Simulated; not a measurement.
# The 2H-MoS2 monolayer between two gates

Aim: charge, voltage and capacitance of the 2H-MoS2 monolayer in a field-effect set-up.

Program: an electronic-structure code. Level of theory: plane-wave DFT, PBE-D3(BJ), built-in PAW, in the first sound run; inputs show where later runs differ. Results are calculated unless marked as measured.

## Step 1: The starting structure

The cell holds 3 atoms: 2 S and 1 Mo. Its edges and angles: a = 3.180 Å, b = 3.180 Å, c = 37.563 Å, α = 90.0°, β = 90.0°, γ = 120.0°. Vacuum lies along c.

## Step 2: Relaxation

The starting cell is a guess, so the in-plane lattice and the atoms are relaxed first, with the slab cut off from its images along the normal.

The input, input.yaml:

```yaml
crystal:
  lattice:
    - [3.18, 0.0, 0.0]
    - [-1.59, 2.753960784, 0.0]
    - [0.0, 0.0, 37.5625977373]
  atoms:
    - { symbol: S, position: [0.3333333333, 0.6666666667, 0.4565711914] }
    - { symbol: Mo, position: [0.0, 0.0, 0.5] }
    - { symbol: S, position: [0.3333333333, 0.6666666667, 0.5434288086] }
  periodic: [true, true, false]
kpoints:
  mp_grid: { grid: [12, 12, 1] }
hamiltonian:
  xc: pbe
  dispersion: d3bj
scf:
  occupations: { method: fermi_dirac, width: 0.05 }
  convergence: { dr2_threshold: 1.0e-09 }
relax:
  f_tol: 0.004
  max_steps: 90
  cell: {}
output:
  write_potential: true
  write_density: true
  volumetric_format: npy
```

Launch:

```sh
> dft run input.yaml --threads 4 --pin off --max-ram 8192MiB --backend cpu --events-out ev --progress --plain --runs-dir out
```

Numbers of over 12 decimals in the logs are rounded to 6 here.

Output:

```text
Warning: relax.cell: scf.convergence.dr2_threshold = 1e-9 eV is looser than the 1.70554844603e-10 eV advised for a relaxation that steers and ends on the stress (1e-10 eV for each atom of the cell: 3, times the square of relax.cell.stress_2d_tol = 0.05 N/m over 13.3 Å (the atoms' height at the walk's start and 5 Å past either face), 3.770e-2 GPa, over a crystal's default 0.05). What an SCF threshold leaves in a stress goes as its square root, and in the free energy as the threshold itself, and one threshold admits the most on a small cell: [figures from the program's tests cut] Set scf.convergence.dr2_threshold to 1.70554844603e-10 eV or tighter. [rest of the remark cut]
Engine: dft, x86_64-unknown-linux-gnu
Pseudopotentials: kind: paw
Pseudopotential: S, paw, valence charge 6, recommended cutoff 420 eV (normal), S.paw
Pseudopotential: Mo, paw, valence charge 14, recommended cutoff 420 eV (normal), Mo.paw
Functional definition: PBE
  parameter kappa = 0.804
  parameter beta = 0.066725
  exchange = pbe_x(kappa = kappa, mu = beta*pi^2/3)
  correlation = pbe_c(beta = beta)
Crystal: 3 atoms, lattice volume = 328.958 Å³
Basis set: ecut = 420 eV, 6497 PW (Γ), exchange–correlation on 48×48×512 points (8 copies of the dense FFT grid, shifted against one another)
Bands: 17, of which v1, the nominal top of the filled ones, is band 13 counted from 1 (12 counted from 0)
Symmetry: 12 space group operations
Space group: P-6m2 (ITA 187), of the structure as read, at distance tolerance 6.9e-5 Å
k-points: 19 of 144 (time reversal used)
Non-local potential: S, projectors of the file, l = 0: 2, l = 1: 2, l = 2: 2
Non-local potential: Mo, projectors of the file, l = 0: 3, l = 1: 2, l = 2: 2, l = 3: 1
PAW form: soft (Blöchl's): semilocal exchange-correlation on the pseudo side does not see the compensation charge
PAW one-centre angular grid: S, 110 points (default); XC on 64 Gauss nodes
PAW one-centre angular grid: Mo, 590 points (default); XC on 64 Gauss nodes
Initial density: superposition of atomic densities (neutral atoms: chi_scale 0, normalization atom), corrected by the library's trained network
Initial wavefunctions: pseudopotential atomic-orbital guess
Functional: x = pbe(κ = 0.804, μ = 0.219515), c = pbe(β = 0.066725)
SCF iter   1: F=—  HF=-6763.655606 eV  |F-HF|=—  |Δ(HF+E_count)|=         —  Δρ=2.19e-3  dr2=5.10e-3  ethr=1.77e-3  ⟨swp⟩=15.3  Hψ=3266  notcnv=0
preconditioner: auto → Resta (q_TF=auto, 1.787 Å⁻¹)  ε∞=2.3  [insulator: Δε(μ)=1.673 eV  Ē_g=7.767 eV  σ=0.050 eV  W_gap=1.00  n_scr=20 (ndim 8)  ℏωp=8.7 eV  f_vac=0.805  D(μ)=0.00/eV (n_scr^D=0)  ε∞_Penn≈2.3  vacuum switching on, ρ_ref=4.4e-3 e/Å³]
SCF iter   2: F=—  HF=-6763.662302 eV  |F-HF|=—  |Δ(HF+E_count)|=   6.70e-3  Δρ=1.27e-3  dr2=3.55e-3  ethr=1.96e-5  ⟨swp⟩=3.5  Hψ=1023  notcnv=0
SCF iter   3: F=—  HF=-6763.665086 eV  |F-HF|=—  |Δ(HF+E_count)|=   2.78e-3  Δρ=9.82e-4  dr2=6.60e-3  ethr=1.36e-5  ⟨swp⟩=3.1  Hψ=610  notcnv=0
SCF iter   4: F=—  HF=-6763.664972 eV  |F-HF|=—  |Δ(HF+E_count)|=   1.14e-4  Δρ=7.32e-5  dr2=1.16e-5  ethr=1.36e-5  ⟨swp⟩=2.9  Hψ=472  notcnv=0
SCF iter   5: F=—  HF=-6763.665043 eV  |F-HF|=—  |Δ(HF+E_count)|=   7.14e-5  Δρ=3.06e-5  dr2=1.96e-6  ethr=4.47e-8  ⟨swp⟩=4.1  Hψ=862  notcnv=0
SCF iter   6: F=—  HF=-6763.665047 eV  |F-HF|=—  |Δ(HF+E_count)|=   3.79e-6  Δρ=5.22e-6  dr2=9.72e-8  ethr=7.54e-9  ⟨swp⟩=3.4  Hψ=688  notcnv=0
SCF iter   7: F=—  HF=-6763.665047 eV  |F-HF|=—  |Δ(HF+E_count)|=   1.49e-7  Δρ=2.17e-6  dr2=1.96e-8  ethr=3.74e-10  ⟨swp⟩=4.1  Hψ=790  notcnv=0
SCF iter   8: F=-6763.665047 eV  HF=-6763.665047 eV  |F-HF|=2.78e-9  |Δ(HF+E_count)|=   3.80e-8  Δρ=4.03e-7  dr2=8.22e-10  ethr=3.85e-12  ⟨swp⟩=11.5  Hψ=3147  notcnv=0
SCF 1 converged in 8 iterations: F = -6763.665047 eV  dr2 = 8.22e-10
  greatest PAW one-centre occupation: 0.998 electrons in one spin orbital (limit 2), on the Mo atom at site 1 (counted from 0), in its partial waves of l = 0
relax step   1: F+E_penalty+E_count = -6763.66504704 eV  Δ(F+E_penalty+E_count) = +0.000e0 eV  max|allowed force component| = 1.241e0 eV/Å  Δτ_max = 0.0000 Å  P = -3.672 N/m  Ω = 328.958 Å³  fix = [c, alpha, beta]  reactions: c -0.000 N/m  (8 SCF iters, accepted)
Crystal: 3 atoms, lattice volume = 329.157 Å³
Initial density: handed on by an earlier stage of this run
Initial wavefunctions: those handed on with the density
iter 1 solved again at ethr=2.15e-4 eV; its pass at ethr=3.10e-3 eV (dr2=5.58e-2 eV) is discarded
SCF iter   1: F=—  HF=-6763.735661 eV  |F-HF|=—  |Δ(HF+E_count)|=         —  Δρ=3.84e-3  dr2=6.72e-2  ethr=2.15e-4  ⟨swp⟩=2.3  Hψ=2990  notcnv=0
eigensolver tolerance schedule calibrated: the retry pair's looser diagonalisation under-reported the residual by θ = 0.17 (0.15/decade); ethr = c·dr2/N_el runs at the constant in force after the calibration composes with the one it found (an armed cap, an earlier calibration), c = 4.7e-2
preconditioner: auto → Resta (q_TF=auto, 1.787 Å⁻¹)  ε∞=2.1  [insulator: Δε(μ)=1.328 eV  Ē_g=8.176 eV  σ=0.050 eV  W_gap=1.00  n_scr=20 (ndim 8)  ℏωp=8.7 eV  f_vac=0.813  D(μ)=0.00/eV (n_scr^D=0)  ε∞_Penn≈2.1  vacuum switching on, ρ_ref=4.8e-3 e/Å³]
SCF iter   2: F=—  HF=-6763.733327 eV  |F-HF|=—  |Δ(HF+E_count)|=   2.33e-3  Δρ=2.88e-3  dr2=6.35e-2  ethr=1.21e-4  ⟨swp⟩=3.8  Hψ=812  notcnv=0
SCF iter   3: F=—  HF=-6763.724253 eV  |F-HF|=—  |Δ(HF+E_count)|=   9.07e-3  Δρ=1.33e-3  dr2=5.46e-3  ethr=1.14e-4  ⟨swp⟩=3.3  Hψ=681  notcnv=0
SCF iter   4: F=—  HF=-6763.723413 eV  |F-HF|=—  |Δ(HF+E_count)|=   8.41e-4  Δρ=3.10e-4  dr2=2.78e-4  ethr=9.79e-6  ⟨swp⟩=3.5  Hψ=796  notcnv=0
SCF iter   5: F=—  HF=-6763.723400 eV  |F-HF|=—  |Δ(HF+E_count)|=   1.28e-5  Δρ=6.61e-5  dr2=1.14e-5  ethr=4.99e-7  ⟨swp⟩=3.5  Hψ=692  notcnv=0
SCF iter   6: F=—  HF=-6763.723380 eV  |F-HF|=—  |Δ(HF+E_count)|=   2.01e-5  Δρ=1.21e-5  dr2=6.85e-7  ethr=2.05e-8  ⟨swp⟩=3.7  Hψ=731  notcnv=0
SCF iter   7: F=—  HF=-6763.723379 eV  |F-HF|=—  |Δ(HF+E_count)|=   7.59e-7  Δρ=4.83e-6  dr2=6.63e-8  ethr=1.23e-9  ⟨swp⟩=3.3  Hψ=638  notcnv=0
SCF iter   8: F=—  HF=-6763.723379 eV  |F-HF|=—  |Δ(HF+E_count)|=   1.51e-8  Δρ=6.64e-7  dr2=1.09e-9  ethr=1.19e-10  ⟨swp⟩=2.9  Hψ=688  notcnv=0
SCF iter   9: F=-6763.723379 eV  HF=-6763.723379 eV  |F-HF|=1.75e-10  |Δ(HF+E_count)|=  5.78e-10  Δρ=2.23e-7  dr2=1.51e-10  ethr=1.79e-12  ⟨swp⟩=12.7  Hψ=2764  notcnv=0
SCF 2 converged in 9 iterations: F = -6763.723379 eV  dr2 = 1.51e-10
relax step   2: F+E_penalty+E_count = -6763.72337909 eV  Δ(F+E_penalty+E_count) = -5.833e-2 eV  max|allowed force component| = 8.335e-1 eV/Å  Δτ_max = 0.1147 Å  P = +0.213 N/m  Ω = 329.157 Å³  energy of the carried Pulay correction = -3.363e-6 eV  fix = [c, alpha, beta]  reactions: c +0.000 N/m  (9 SCF iters, accepted)
Crystal: 3 atoms, lattice volume = 324.153 Å³
Basis set: ecut = 420 eV, 6269 PW (Γ), exchange–correlation on 48×48×512 points (8 copies of the dense FFT grid, shifted against one another)
iter 1 solved again at ethr=4.52e-5 eV; its pass at ethr=3.10e-3 eV (dr2=1.18e-2 eV) is discarded
SCF iter   1: F=—  HF=-6763.766200 eV  |F-HF|=—  |Δ(HF+E_count)|=         —  Δρ=1.79e-3  dr2=1.05e-2  ethr=4.52e-5  ⟨swp⟩=3.3  Hψ=3222  notcnv=0
preconditioner: auto → Resta (q_TF=auto, 1.792 Å⁻¹)  ε∞=2.2  [insulator: Δε(μ)=1.793 eV  Ē_g=8.119 eV  σ=0.050 eV  W_gap=1.00  n_scr=20 (ndim 8)  ℏωp=8.8 eV  f_vac=0.808  D(μ)=0.00/eV (n_scr^D=0)  ε∞_Penn≈2.2  vacuum switching on, ρ_ref=4.8e-3 e/Å³]
SCF iter   2: F=—  HF=-6763.765210 eV  |F-HF|=—  |Δ(HF+E_count)|=   9.89e-4  Δρ=1.10e-3  dr2=8.68e-3  ethr=4.04e-5  ⟨swp⟩=2.6  Hψ=614  notcnv=0
SCF iter   3: F=—  HF=-6763.764198 eV  |F-HF|=—  |Δ(HF+E_count)|=   1.01e-3  Δρ=6.98e-4  dr2=2.08e-3  ethr=3.34e-5  ⟨swp⟩=3.0  Hψ=586  notcnv=0
SCF iter   4: F=—  HF=-6763.763949 eV  |F-HF|=—  |Δ(HF+E_count)|=   2.49e-4  Δρ=3.27e-4  dr2=4.37e-4  ethr=8.01e-6  ⟨swp⟩=1.6  Hψ=408  notcnv=0
SCF iter   5: F=—  HF=-6763.763905 eV  |F-HF|=—  |Δ(HF+E_count)|=   4.37e-5  Δρ=5.67e-5  dr2=8.43e-6  ethr=1.68e-6  ⟨swp⟩=3.3  Hψ=581  notcnv=0
SCF iter   6: F=—  HF=-6763.763907 eV  |F-HF|=—  |Δ(HF+E_count)|=   1.41e-6  Δρ=3.32e-5  dr2=9.31e-6  ethr=3.24e-8  ⟨swp⟩=3.6  Hψ=755  notcnv=0
SCF iter   7: F=—  HF=-6763.763907 eV  |F-HF|=—  |Δ(HF+E_count)|=   4.43e-7  Δρ=1.66e-5  dr2=2.55e-6  ethr=3.24e-8  ⟨swp⟩=1.5  Hψ=372  notcnv=0
SCF iter   8: F=—  HF=-6763.763909 eV  |F-HF|=—  |Δ(HF+E_count)|=   2.25e-6  Δρ=2.45e-6  dr2=1.28e-8  ethr=9.80e-9  ⟨swp⟩=2.8  Hψ=571  notcnv=0
SCF iter   9: F=—  HF=-6763.763909 eV  |F-HF|=—  |Δ(HF+E_count)|=  3.17e-10  Δρ=1.30e-6  dr2=1.64e-8  ethr=4.92e-11  ⟨swp⟩=3.7  Hψ=828  notcnv=0
SCF iter  10: F=-6763.763909 eV  HF=-6763.763909 eV  |F-HF|=3.32e-10  |Δ(HF+E_count)|=   2.70e-9  Δρ=2.68e-7  dr2=4.95e-10  ethr=3.85e-12  ⟨swp⟩=11.8  Hψ=3081  notcnv=0
SCF 3 converged in 10 iterations: F = -6763.763909 eV  dr2 = 4.95e-10
relax step   3: F+E_penalty+E_count = -6763.76390936 eV  Δ(F+E_penalty+E_count) = -4.053e-2 eV  max|allowed force component| = 7.470e-2 eV/Å  Δτ_max = 0.0539 Å  P = -0.294 N/m  Ω = 324.153 Å³  energy of the carried Pulay correction = +8.195e-5 eV  fix = [c, alpha, beta]  reactions: c -0.000 N/m  (10 SCF iters, accepted)
[...]
relax step   4: F+E_penalty+E_count = -6763.76428087 eV  Δ(F+E_penalty+E_count) = -3.715e-4 eV  max|allowed force component| = 5.220e-3 eV/Å  Δτ_max = 0.0029 Å  P = -0.025 N/m  Ω = 323.648 Å³  energy of the carried Pulay correction = +9.064e-5 eV  fix = [c, alpha, beta]  reactions: c -0.000 N/m  (7 SCF iters, accepted)
[...]
relax step   5: F+E_penalty+E_count = -6763.76428397 eV  Δ(F+E_penalty+E_count) = -3.108e-6 eV  max|allowed force component| = 4.682e-5 eV/Å  Δτ_max = 0.0002 Å  P = +0.000 N/m  Ω = 323.592 Å³  energy of the carried Pulay correction = +9.161e-5 eV  fix = [c, alpha, beta]  reactions: c +0.000 N/m  (5 SCF iters, accepted)
Initial wavefunctions: pseudopotential atomic-orbital guess (no wavefunctions were taken with the density)
iter 1 solved again at ethr=1.37e-7 eV; its pass at ethr=3.10e-3 eV (dr2=3.55e-5 eV) is discarded
SCF iter   1: F=—  HF=-6763.764195 eV  |F-HF|=—  |Δ(HF+E_count)|=         —  Δρ=8.98e-6  dr2=3.88e-8  ethr=1.37e-7  ⟨swp⟩=6.5  Hψ=5149  notcnv=0
SCF iter   2: F=—  HF=-6763.764190 eV  |F-HF|=—  |Δ(HF+E_count)|=   5.49e-6  Δρ=4.38e-6  dr2=9.69e-9  ethr=1.49e-10  ⟨swp⟩=4.5  Hψ=992  notcnv=0
SCF iter   3: F=—  HF=-6763.764190 eV  |F-HF|=—  |Δ(HF+E_count)|=   9.49e-9  Δρ=1.62e-6  dr2=2.08e-8  ethr=3.73e-11  ⟨swp⟩=2.6  Hψ=634  notcnv=0
SCF iter   4: F=-6763.764190 eV  HF=-6763.764190 eV  |F-HF|=2.26e-10  |Δ(HF+E_count)|=   2.60e-9  Δρ=4.74e-7  dr2=6.05e-10  ethr=3.85e-12  ⟨swp⟩=14.5  Hψ=3488  notcnv=0
SCF 6 converged in 4 iterations: F = -6763.764190 eV  dr2 = 6.05e-10
relax step   6: F+E_penalty+E_count = -6763.76418964 eV  Δ(F+E_penalty+E_count) = +9.433e-5 eV  max|allowed force component| = 7.560e-5 eV/Å  Δτ_max = 0.0000 Å  P = +0.001 N/m  Ω = 323.592 Å³  fix = [c, alpha, beta]  reactions: c +0.000 N/m  stress off target by 8.08e-4 N/m on what of the cell is left free  SCF on the basis re-selected at this cell (its energy is not comparable with the rows above)  (4 SCF iters)
basis re-selected at this cell: Δ(F+E_penalty+E_count) = +9.433e-5 eV, ΔP = +0.001 N/m vs the last step (what re-selecting the basis moved, of the pressure what is left beyond the Pulay correction that the steps carried, after the strain that the cell walked since its last selection, with what the two solves' SCF thresholds leave and, on support functions, any second-order correction that the steps lacked; it is no m [...]
WARN: The output density's exchange-correlation potential varies sharply where the density is thin. Do not read a vacuum level from v_tot or v_xc, or from such a field of the output density. On a cell that repeats whose density bears no net charge and no dipole along the vacuum's axis use v_es (v_loc + v_h of the components); under efield.dipole_correction with no amplitude use v_es + v_field, which holds any externa [...]
SCF converged after 4 iterations
Free energy (F): -6763.764190 eV
Harris-Foulkes:  -6763.764190 eV  (|F-HF|=2.26e-10)
Internal energy: -6763.764190 eV  (E = F + TS)
E sigma→0 (E₀):  -6763.764190 eV
Fermi energy:    -5.027397 eV
--- Per-component energies (eV) ---
  E_band       = -575.832463
  E_kinetic    = 656.248172
  E_local      = -58301.247321  (includes V_loc(G=0)·N_el)
  E_nonlocal   = 199.139651
  E_hartree    = 28714.211211
  E_xc         = -378.541048
  E_vxc        = -405.026640  (∫ρ·V_xc dr)
  E_paw        = -4401.551059  (= ΣΔE_a)
  E_vpaw       = -153.366668  (= ΣTr[D̂ρ^β])
  E_aug_tail   = 0.000039  (compensation charges beyond the density's cutoff)
  E_ewald      = 26748.933446
  E_disp       = -0.957280  (pairwise vdW)
  E_smearing   = -0.000000  (= −TS)
  E_closure    = -0.000000  (closes the sum)
  Σ components = -6763.764190   (vs F -6763.764190, Δ=0.00e0)
--- Forces (eV/Å), atoms counted from 1 ---
  atom   1  S      0.00000000    -0.00000000    -0.00007560
  atom   2  Mo     0.00000000    -0.00000000     0.00000000
  atom   3  S      0.00000000    -0.00000000     0.00007560
  max |Σ_I F_I| component: 7.40e-17 eV/Å
--- 2D stress c σ (N/m, compression-positive) ---
        0.000808       0.000000      -0.000000
        0.000000       0.000808       0.000000
       -0.000000       0.000000       0.000000
  P = ½ c Tr σ = 0.0008 N/m
--- Band table (eV; the first three rows and the last of 19) ---
  k-point 0: bands = [... 9 lower, -7.7731, -7.3687, -7.3687, -6.0020, -3.0807, -3.0807, -2.8444, -2.8444]
  k-point 1: bands = [... 9 lower, -8.2250, -7.5374, -7.0815, -6.0452, -3.2195, -3.1413, -2.9637, -2.8979]
  k-point 2: bands = [... 9 lower, -8.0736, -7.9340, -7.0101, -6.2590, -3.6122, -3.2788, -3.2391, -2.4822]
  k-point 18: bands = [... 9 lower, -9.4712, -8.8378, -8.1194, -5.9204, -4.1433, -2.8844, -2.3041, -0.9168]
  the weakly bound empty levels are not read free of the cell's end (no_gap_told)
--- Relaxed structure (5 steps of the walk, 5 accepted, 1 SCFs on fresh bases) ---
  F+E_penalty+E_count = -6763.76418964 eV   max|allowed force component| = 7.560e-5 eV/Å   (the final SCF, on the basis selected at the relaxed cell)
  cell:  # Å, volume = 323.5915 Å³
    - [3.153955, 0.0, 0]
    - [-1.576977, 2.731405, 0]
    - [0, 0, 37.5625977373]
  atoms:
    - { symbol: S, position: [0.333333, 0.666667, 0.458271] }
    - { symbol: Mo, position: [0, -2.878355989888597e-17, 0.500000] }
    - { symbol: S, position: [0.333333, 0.666667, 0.541729] }
```

Elapsed: 11 s, on 4 threads of Intel Xeon 6975P-C (Granite Rapids), shared host; peak memory 0.66 GiB; 37 s of CPU time.

Relaxation path:

```
step  energy less that of the first step (eV)  largest force component (eV/Å)  volume (Å³)
   1                                   0.0000                          1.2410       328.96
   2                                  -0.0583                          0.8335       329.16
   3                                  -0.0989                          0.0747       324.15
   4                                  -0.0992                          0.0052       323.65
   5                                  -0.0992                          0.0000       323.59
  6*                                  -0.0991                          0.0001       323.59
```

Relaxation steps marked * repeat the geometry before them on a plane-wave basis chosen anew for their cell, so energy and pressure can jump there.

The run keeps the 12 symmetry operations that it works with, so distortions that break them were not tested.

```
cell as run  before  after  change
      a (Å)   3.180  3.154  -0.8 %
      b (Å)   3.180  3.154  -0.8 %
```

The atoms that moved most (Å, along periodic axes as changes of fractional coordinates times the final cell, across vacuum about the mean position):

```
atom     dx     dy      dz  length
  S3  0.000  0.000  -0.064   0.064
  S1  0.000  0.000   0.064   0.064
```

Final coordinates:

```xyz
3
Lattice="3.1540 0.0000 0.0000 -1.5770 2.7314 0.0000 0.0000 0.0000 37.5626" Properties=species:S:1:pos:R:3
S     0.0000    1.8209   17.2138
Mo    0.0000    0.0000   18.7813
S     0.0000    1.8209   20.3488
```

The lattice constant a goes from 3.180 to 3.154 Å.

(Part 1 of 3 ends here.)

[Logs are printed without paths, hosts, clocks, repeated set-up lines and the standing remarks that a program may print on its own settings, such as how far it seeks lower states.]

[Hosts, paths, dates, database ids (printed as entryN), source tags and the programs' standing remarks are cut or masked in the printed files.]

[Maps of the electrostatic potential energy from the program leave out the sawtooth potential of an applied field or a dipole correction, so their vacuum need not be flat; planar profiles and work functions include it.]
